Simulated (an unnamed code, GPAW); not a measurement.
# MoSeS with GLLB-SC from a Python script

These are simulated results from GPAW 26.7.0, not measurements. The cell was built from a prototype and was relaxed with r2SCAN in plane waves (unnamed code). It may be hypothetical. It is a single sheet, repeated along a and b, with vacuum along c. All runs are without spin polarisation.

The sheet's in-plane cell has a = 3.250 Å, b = 3.250 Å (γ = 120.0°), and its outermost atoms lie 3.21 Å apart along the normal. Mo has 3 S at 2.41 Å and 3 Se at 2.52 Å; S has 3 Mo at 2.41 Å; Se has 3 Mo at 2.52 Å.

GLLB-SC is a model potential. Its fundamental gap is the Kohn-Sham gap plus a derivative discontinuity, which the script evaluates at the band edges among the listed k points. Its total energy isn't variational and serves nothing here.

run.py reads:

```python
import json
from ase import Atoms
from gpaw import GPAW, PW, FermiDirac

atoms = Atoms(['Mo', 'S', 'Se'],
              cell=[[3.250124, 0.0, -0.0], [-1.625062, 2.81469, -0.0], [-0.0, -0.0, 30.77512]],
              scaled_positions=[[0.333333, 0.666667, 0.294262], [0.666667, 0.333333, 0.343629], [0.666667, 0.333333, 0.239441]],
              pbc=True)
calc = GPAW(mode=PW(400), xc='GLLBSC', kpts={'size': (6, 6, 1), 'gamma': True},
            occupations=FermiDirac(0.02), maxiter=100, legacy_gpaw=True, txt='gpaw.txt')
atoms.calc = calc
res = {'energy': atoms.get_potential_energy(force_consistent=True)}
res['electrons'] = calc.get_number_of_electrons()
res['k'] = calc.get_ibz_k_points().tolist()
res['levels'] = [calc.get_eigenvalues(kpt=i).tolist() for i in range(len(res['k']))]
points = [[0.0, 0.0, 0.0], [0.5, 0.0, 0.0], [0.333333, 0.333333, 0.0]]
bands = calc.fixed_density(kpts=points, symmetry='off', nbands=round(res['electrons']) // 2 + 6, convergence={'bands': -2}, txt='bands.txt')
res['points'] = [bands.get_eigenvalues(kpt=i).tolist() for i in range(len(points))]
homo, lumo = bands.get_homo_lumo()
potential = calc.hamiltonian.xc.response.calculate_discontinuity_potential(homo, lumo)
res['discontinuity'] = bands.hamiltonian.xc.response.calculate_discontinuity(potential)
json.dump(res, open('results.json', 'w'))
print('free energy (eV):', round(res['energy'], 5))
```

Command: `python run.py`.

The log gpaw.txt, trimmed of paths, versions and times, then the last line on the terminal. An iter line gives the energy in eV and the logarithms of the changes of orbitals (plane waves alone) and density (c: converged):

```
___ ___ ___ _ _ _
 |   |   |_  | | | |

 | | | | | . | | | |

 |__ |  _|___|_____|  26.7.0
 |___|_|

Input parameters:
  kpts: {gamma: True,
         size: (6, 6, 1)}
  maxiter: 100
  mode: {ecut: 400.0,
         name: pw}
  occupations: {fixmagmom: False,
                name: fermi-dirac,
                width: 0.02}
  xc: GLLBSC

System changes: positions, numbers, cell, pbc, initial_charges, initial_magmoms

Initialize ...

species:
  Mo:
    name:    Molybdenum
    Z:       42.0
    valence: 14
    core:    28
    charge:  0.0  # [|e|]
    compensation charges:
      type: gauss
      rc: 0.38  # [Å]
      lmax: 2
    cutoffs:
      filter: 2.16  # [Å]
      core: 1.42  # [Å]
    projectors
    | kind |    occ | energy [eV] | rcut [Å] |

    |------|--------|-------------|----------|

    |   4s |  2.000 |     -65.802 |    1.238 |

    |   5s |  1.000 |      -6.523 |    1.238 |

    |   4p |  6.000 |     -40.247 |    1.296 |

    |   5p |  0.000 |      -2.799 |    1.296 |

    |   4d |  5.000 |      -6.061 |    1.296 |

    |    d |        |      21.151 |    1.296 |

    Using partial waves for Mo as LCAO basis

  S:
    name:    Sulfur
    Z:       16.0
    valence: 6
    core:    10
    charge:  0.0  # [|e|]
    compensation charges:
      type: gauss
      rc: 0.24  # [Å]
      lmax: 2
    cutoffs:
      filter: 1.77  # [Å]
      core: 1.66  # [Å]
    projectors
    | kind |    occ | energy [eV] | rcut [Å] |

    |------|--------|-------------|----------|

    |   3s |  2.000 |     -20.260 |    0.974 |

    |   3p |  4.000 |     -10.120 |    0.979 |

    |    s |        |       6.952 |    0.974 |

    |    p |        |      17.091 |    0.979 |

    |    d |        |       0.000 |    0.900 |

    Using partial waves for S as LCAO basis

  Se:
    name:    Selenium
    Z:       34.0
    valence: 6
    core:    28
    charge:  0.0  # [|e|]
    compensation charges:
      type: gauss
      rc: 0.27  # [Å]
      lmax: 2
    cutoffs:
      filter: 1.77  # [Å]
      core: 2.61  # [Å]
    projectors
    | kind |    occ | energy [eV] | rcut [Å] |

    |------|--------|-------------|----------|

    |   4s |  2.000 |     -19.929 |    0.847 |

    |   4p |  4.000 |      -9.440 |    1.005 |

    |    s |        |       7.282 |    0.847 |

    |    p |        |      17.771 |    1.005 |

    |    d |        |       0.000 |    0.847 |

    Using partial waves for Se as LCAO basis

Reference energy: -186971.579899  # eV

Spin-paired calculation

Convergence criteria:
 Maximum [total energy] change in last 3 cyles: 0.0005 eV / valence electron
 Maximum integral of absolute [dens]ity change: 0.0001 electrons / valence electron
 Maximum integral of absolute [eigenst]ate change: 4e-08 eV^2 / valence electron
 Maximum number of scf [iter]ations: 100
 (Square brackets indicate name in SCF output, whereas a 'c' in
 the SCF output indicates the quantity has converged.)

Symmetries present (total): 1

  ( 1  0  0)
  ( 0  1  0)
  ( 0  0  1)

36 k-points: 6 x 6 x 1 Monkhorst-Pack grid + [1/12,1/12,0.000000]
20 k-points in the irreducible part of the Brillouin zone
       k-points in crystal coordinates                weights
   0:     0.00000000    0.00000000    0.00000000          1/36
   1:     0.00000000    0.16666667    0.00000000          2/36
   2:     0.00000000    0.33333333    0.00000000          2/36
   3:     0.00000000    0.50000000    0.00000000          1/36
   4:     0.16666667   -0.33333333    0.00000000          2/36
   5:     0.16666667   -0.16666667    0.00000000          2/36
   6:     0.16666667    0.00000000    0.00000000          2/36
   7:     0.16666667    0.16666667    0.00000000          2/36
   8:     0.16666667    0.33333333    0.00000000          2/36
   9:     0.16666667    0.50000000    0.00000000          2/36
          ...
  19:     0.50000000    0.50000000    0.00000000          1/36

Wave functions: Plane wave expansion
  Cutoff energy: 400.000 eV
  Number of coefficients (min, max): 5087, 5155
  Pulay-stress correction: 0.000000 eV/Ang^3 (de/decut=0.000000)
  Using FFTW library
  ScaLapack parameters: grid=1x1, blocksize=None
  Wavefunction extrapolation:
    Improved wavefunction reuse through dual PAW basis

Occupation numbers: Fermi-Dirac:
  width: 0.0200  # eV

Eigensolver
   Davidson(niter=2)

Densities:
  Coarse grid: 15*15*144 grid
  Fine grid: 30*30*288 grid
  Total Charge: 0.000000

Density mixing:
  Method: separate
  Backend: msr1
  Linear mixing parameter: 0.05
  old densities: 10
  Width of damping distribution: 1.1
  Damping of long wavelength oscillations: 20

Hamiltonian:
  XC and Coulomb potentials evaluated on a 30*30*288 grid
  Using the GLLBSC Exchange-Correlation functional
  External potential:
    NoExternalPotential

XC parameters: GLLBSC functional being used consists of
  -----------------------------------------------------------------------
  | Weight | Module     | Description                                   |

  -----------------------------------------------------------------------
  |  1.000 | SCREENING  | GGA_X_PBE_SOL with 2 nearest neighbor stencil |

  |  1.000 | RESPONSE   | eps=0.0500 eV                                 |

  |  1.000 | XC         | GGA_C_PBE_SOL with 2 nearest neighbor stencil |

  -----------------------------------------------------------------------

Total number of cores used: 1

Number of atoms: 3
Number of atomic orbitals: 21
Number of bands in calculation: 20
Number of valence electrons: 26
Bands to converge: occupied

... initialized

Initializing position-dependent things.

Density initialized from atomic densities
Creating initial wave functions:
  20 bands from LCAO basis set
Positions:
   0 Mo    -0.000002    1.876461    9.055948    ( 0.0000,  0.0000,  0.0000)
   1 S      1.625064    0.938229   10.575224    ( 0.0000,  0.0000,  0.0000)
   2 Se     1.625064    0.938229    7.368826    ( 0.0000,  0.0000,  0.0000)

Unit cell:
           periodic     x           y           z      points  spacing
  1. axis:    yes    3.250124    0.000000   -0.000000    15     0.1876
  2. axis:    yes   -1.625062    2.814690   -0.000000    15     0.1876
  3. axis:    yes   -0.000000   -0.000000   30.775120   144     0.2137

  Lengths:   3.250124   3.250124  30.775120
  Angles:   90.000000  90.000000 120.000000

Effective grid spacing dv^(1/3) = 0.2056

iter:   1   -25.925158
iter:   2   -24.831794   -0.41  -1.12
iter:   3   -23.665232   -0.92  -1.14
iter:   4   -23.644943   -1.38  -1.43
iter:   5   -23.389003   -1.54  -1.45
iter:   6   -23.251824   -1.66  -1.56
iter:   7   -23.007396   -1.98  -1.64
iter:   8   -23.004802   -2.78  -2.20
iter:   9   -23.001804c  -3.15  -2.24
iter:  10   -22.998210c  -3.89  -2.56
iter:  11   -22.995908c  -4.46  -3.12
iter:  12   -22.995580c  -4.93  -3.07
iter:  13   -22.994471c  -5.59  -3.32
iter:  14   -22.994842c  -6.20  -3.81
iter:  15   -22.994726c  -6.46  -3.89
iter:  16   -22.994865c  -7.05  -4.50c
iter:  17   -22.994829c  -7.63c -4.99c

Converged after 17 iterations.

Energy contributions relative to reference atoms: (reference = -186971.579899)

Kinetic:        +44.609367
Potential:      -48.231815
External:        +0.000000
XC:             -19.232686
Entropy (-ST):   -0.000000
Local:           -0.139696
SIC:             +0.000000
--------------------------
Free energy:    -22.994829
Extrapolated:   -22.994829

GLLBSC response reference energy: -3.96793 eV (from HOMO)

Showing only first 2 kpts
 Kpt  Band  Eigenvalues  Occupancy
  0    11     -5.19709    2.00000
  0    12     -3.96801    2.00000
  0    13     -1.07857    0.00000
  0    14     -1.07854    0.00000

  1    11     -5.09773    2.00000
  1    12     -4.24616    2.00000
  1    13     -1.69855    0.00000
  1    14     -1.25967    0.00000

Fermi level: -2.85764

Gap: 1.521 eV
Transition (v -> c):
  (s=0, k=0, n=12, [0.00, 0.00, 0.00]) -> (s=0, k=14, n=13, [0.33, 0.33, 0.00])
Direct/indirect transitions are different
Direct gap: 1.536 eV
Transition at: (s=0, k=14, n=12, [0.33, 0.33, 0.00])

free energy (eV): -22.99483
```

The gap in the log is over the mesh alone; results.json adds the listed points. GLLB-SC gives a gap of 2.10 eV (1.521 eV Kohn-Sham over the listed points plus 0.582 eV discontinuity). On the same cell, plane-wave PBE (unnamed code, 12×12×1 k points and the special points) gives a gap of 1.50 eV and r2SCAN a gap of 1.57 eV; on shared hosts these took about 14 and 34 core-seconds on the 3-atom cell. Semilocal gaps usually lie below measured ones.

The runs are scalar-relativistic, without spin-orbit coupling.
